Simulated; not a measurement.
**CsCl-type ZrPt**

Level of theory: DFT, r²SCAN, scalar-relativistic, no spin polarisation; plane waves to 500 eV with PAW datasets, 10×10×10 k-mesh, Gaussian smearing of 0.05 eV; PAW files: the program's generated set soft_2.

```
CELL_PARAMETERS angstrom
3.34110 0.00000 0.00000
0.00000 3.34110 0.00000
0.00000 0.00000 3.34110
ATOMIC_POSITIONS crystal
Zr 0.00000 0.00000 0.00000
Pt 0.50000 0.50000 0.50000
```

The start was a prototype's sites filled with these elements; the Crystallography Open Database holds the compound in this structure.

The cell is relaxed to zero pressure at this level.

The cell has space group Pm-3m (read at 0.01 Å). In it the stress is 0.00, 0.00, 0.00, 0.00, 0.00, 0.00 GPa and the largest force component 0.000 eV/Å. Each change below starts from this cell, without further relaxation. Stress is in GPa, positive in compression, in the order xx, yy, zz, yz, xz, xy; energies are counted from the cell above and are free energies with the smearing's entropy, which match forces and stress in a metal.

Q: What happens when atom 2 (Pt) is moved by 0.20 Å along x?

A: The energy changes by 61.2 meV per cell, and the force on it along the shift is -0.610 eV/Å (−F/u = 3.05 eV/Å²). Stress: 1.45, 2.56, 2.56, 0.00, 0.00, 0.00.
```
atom  Fx (eV/Å)     Fy     Fz
 Zr1      0.610  0.000  0.000
 Pt2     -0.610  0.000  0.000
```
In a harmonic crystal the energy would rise by −½F·u = ½ × 3.05 × 0.20² eV = 61.0 meV, which matches.

Q: What stress follows from an engineering strain of 1 % in zz, atoms carried along?

A: -1.51, -1.51, -2.06, 0.00, 0.00, 0.00 GPa; the energy changes by 2.4 meV per cell.
The change of the stress over the strain gives a clamped-atom stiffness of about 206 GPa for this component, a secant value that lies under the elastic constant in tension and over it in compression, by several per cent for each per cent of strain.
In a harmonic crystal the energy would rise by V(½Cε² − σ₀ε), with σ₀ the stress of the unstrained cell, = 2.4 meV, which matches.

Q: All atoms and the cell are disturbed at random:
```
CELL_PARAMETERS angstrom
3.39067 0.04355 -0.00218
0.04355 3.34369 -0.01544
-0.00218 -0.01544 3.29681
ATOMIC_POSITIONS crystal
Zr 0.99177 0.99099 0.00966
Pt 0.50823 0.50901 0.49034
```
Give the energy change, the stress and the forces.

A: 21.5 meV per cell; stress -0.52, 0.41, 1.18, 0.16, -0.10, -0.80 GPa.
| atom | Fx (eV/Å) | Fy | Fz |
| --- | --- | --- | --- |
| Zr1 | 0.158 | 0.169 | -0.186 |
| Pt2 | -0.158 | -0.169 | 0.186 |

Spin–orbit coupling, which matters for such heavy elements, is left out.

Time and hardware: 4 timed runs behind this (r2SCAN single point; inputs of 2 atoms) needed 6.3 to 40 s of wall time each, on 2 threads of Arm Neoverse V1. Launch command: `dft run input.yaml --threads 2 --pin off --max-ram 2662MiB --backend cpu --events-out ev --progress --plain --runs-dir out`. The hosts were shared with other jobs. The program was a development build.
